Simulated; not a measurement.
Space group P-4m2 (No. 115). a = 3.732 Å, b = 3.732 Å, c = 10.270 Å, α = 90.00°, β = 90.00°, γ = 90.00°
```tsv
atom	site	symmetry	x	y	z
Zn	2g	2mm.	0.5000	0.0000	0.5910
Zn	2g	2mm.	0.0000	0.5000	0.8629
S	2e	2mm.	0.0000	0.0000	0.7266
S	1b	-4m2	0.5000	0.5000	0.0000
O	1c	-4m2	0.5000	0.5000	0.5000
```

Equation of state of this Zn₄S₃O structure (not necessarily the ground state), with shape and atoms relaxed at each volume where symmetry leaves them free. The calculation used an electronic-structure code, DFT PBE, scalar-relativistic, plane waves, PAW.

Settings: cutoff 420 eV, Γ-centred mesh 8×8×4 on the computed 8-atom cell, Gaussian smearing of 0.02 eV; no spin polarisation.

```tsv
V (Å³/atom)	E − E(largest V) (meV/atom)	P (GPa)	gap on mesh (eV)
15.731	42.63	13.35	1.80
16.268	5.10	9.19	1.66
16.804	-19.52	5.62	1.54
17.340	-33.11	2.58	1.44
17.877	-37.32	0.00	1.35
18.413	-33.54	-2.20	1.26
18.949	-22.95	-4.07	1.18
19.664	0.00	-6.14	1.08
```

Q: Fit a third-order Birch–Murnaghan equation, E = E0 + (9V0B0/16)·[(x − 1)³B0' + (x − 1)²(6 − 4x)] with x = (V0/V)^(2/3), to E(V).

A: V0 = 17.88 Å³/atom, B0 = 79 GPa, B0' = 4.3.

The cell was found from a structure generator's guess, not taken from experiment.

One of the runs behind this, the PBE cell relaxation (8 atoms in its input), took 33 s of wall time on one thread of AMD EPYC 9R45 (Zen 5), with a peak memory of 0.53 GiB. Command: `dft run input.yaml --threads 1 --pin off --max-ram 2560MiB --backend cpu --events-out ev --progress --plain --runs-dir out`. The host was shared, and the program was a development build.
